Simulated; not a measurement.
## A strain series on BP (wurtzite): epitaxial in the xy plane

BP built on the wurtzite prototype, relaxed with r2SCAN in a plane-wave code, then strained (epitaxial in the xy plane; changes of length per length, axes as in the cell below) with the atoms relaxed again within the symmetry that is left. The symmetry is P6_3mc (No. 186, hexagonal); a = 3.191 Å, c = 5.295 Å in the conventional setting, 11.67 Å³ an atom. B has 4 P at 1.96–1.98 Å; P has 4 B at 1.96–1.98 Å. All values are calculated for a non-magnetic cell, which may be hypothetical.

```
CELL_PARAMETERS angstrom
3.19081 0.00000 0.00000
-1.59541 2.76333 0.00000
0.00000 0.00000 5.29537
ATOMIC_POSITIONS crystal
B 0.33333 0.66667 0.00043
B 0.66667 0.33333 0.50043
P 0.33333 0.66667 0.37457
P 0.66667 0.33333 0.87457
```

Gaps are the least over each mesh (PBE 12×12×6, r2SCAN 12×12×6, HSE06 6×6×4 when unstrained) and the special points, which keep their unstrained names; stress is the change from the unstrained cell, compression positive.

```csv
strain (%),free normal strain (%),"gap, PBE (eV)","gap, r2SCAN (eV)","gap, HSE06 (eV)","edges, HSE06","in-plane stress, r2SCAN (GPa)","energy rise, r2SCAN (meV/atom)"
-1.5,+0.14,0.826,0.979,1.482,Γ → K,+7.72,8.2
-0.5,+0.04,0.971,1.125,1.632,Γ → K,+2.47,0.9
0.0,0.00,1.038,1.192,1.701,Γ → K,0.00,0.0
```

Task: Estimate the row for a strain of +5.0 %.

Result:
```csv
strain (%),free normal strain (%),"gap, PBE (eV)","gap, r2SCAN (eV)","gap, HSE06 (eV)","edges, HSE06","in-plane stress, r2SCAN (GPa)","energy rise, r2SCAN (meV/atom)"
+5.0,-0.30,1.003,1.158,1.700,Γ → M,-19.30,78.3
```

With HSE06 the edges change from Γ → K (indirect) to Γ → M (indirect) between 0.0 and +5.0 %. With r2SCAN the edges change from Γ → K (indirect) to Γ → M (indirect) between 0.0 and +5.0 %. With PBE the edges change from Γ → K (indirect) to Γ → M (indirect) between 0.0 and +5.0 %.

The meshes of the hybrids are coarse, so their gaps aren't converged to the digits shown.

Wall time of the runs with 4 atoms in the input: PBE single point (4 runs), 2.2 to 9.6 s each; r2SCAN single point (4 runs), 4.4 to 17 s each; HSE06 single point (4 runs), 27 s to 2.9 min each. They ran on 2 to 4 threads of Intel Xeon at 2.7 GHz (where recorded). Launch command of the longest: `dft run input.yaml --threads 2 --pin off --max-ram 2211MiB --backend cpu --events-out ev --progress --plain --runs-dir out`. The times give a sense of scale, and aren't a controlled comparison. Some hosts were shared, so the times are rough. The program was a development build.
